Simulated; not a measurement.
Energy, volume and coordination in GaSe3

These are results of an electronic-structure code, DFT PBE, scalar-relativistic, plane waves, PAW, not measurements. All cells share a 420 eV cutoff and Γ-centred k meshes spaced at most about 0.3 Å⁻¹ (about 0.25 or finer for metals, 2π included). No spin polarisation.

Temperature and zero-point effects are left out. Rows are sorted by volume; energies count from the lowest form computed. Coordination counts Se atoms around Ga (those within 1.25 times the shortest such distance or 1.15 times the sum of covalent radii, 1.27 where that leaves under three; a plus sign parts nearer from farther groups; the shortest distance is added where it exceeds 1.18 times the sum of covalent radii). The table shows 7 of 9 forms computed.

| row | form | source | atoms | coordination | V (Å³/atom) | gap on mesh (eV) | ΔE (meV/atom) |
| --- | --- | --- | --- | --- | --- | --- | --- |
| 1 | BiF3 (D0_3) type, Fm-3m | invented | 4 | Ga 8+6 from 3.0 Å | 20.4 | 0 | 405 |
| 2 | Pm-3m | invented | 4 | Ga 12 from 3.1 Å | 21.2 | 0 | 487 |
| 3 | Im-3m | invented | 4 | Ga 6 | 22.1 | 0 | 0 |
| 4 | P6_3/mmc | invented | 8 | Ga 6 | 22.2 | 0 | ? |
| 5 | I4/mcm | invented | 8 | Ga 4 | 23.0 | 0 | 80 |
| 6 | P6_3/mmc | invented | 8 | Ga 12 from 3.2 Å | 26.3 | 0 | 372 |
| 7 | I4/mcm | invented | 8 | Ga 2+4 | 29.5 | 0 | 167 |

The cell of row 4:

Space group P6_3/mmc (No. 194). a = 7.563 Å, b = 7.563 Å, c = 3.582 Å, α = 90.00°, β = 90.00°, γ = 120.00°
```tsv
atom	site	symmetry	x	y	z
Ga	2d	-6m2	0.6667	0.3333	0.2500
Se	6h	mm2	0.3647	0.1824	0.7500
```

Problem. How far above the lowest form does the open row lie?

Solution. 153 meV/atom, which puts it above row 5 and below row 7. Counting Se atoms around Ga, row 4 and the lowest form (row 3) both have Ga 6.

An observed structure of this formula, if there is one, may be missing.

The k mesh leaves some 4 meV/atom of noise in the energy of each metallic cell. No dispersion correction is applied, so the spacing and binding between layers, chains or molecules are poorly described (I4/mcm at 23.0 Å³/atom), and this can change margins and order among such cells. In Im-3m, Fm-3m, Pm-3m an odd number of electrons in the primitive cell allows no gap without spin; a larger cell or a magnetic state could open one. Cells relaxed within their symmetry can be saddle points. Some types were kept out of the candidates beforehand, so the set may lack a known form.
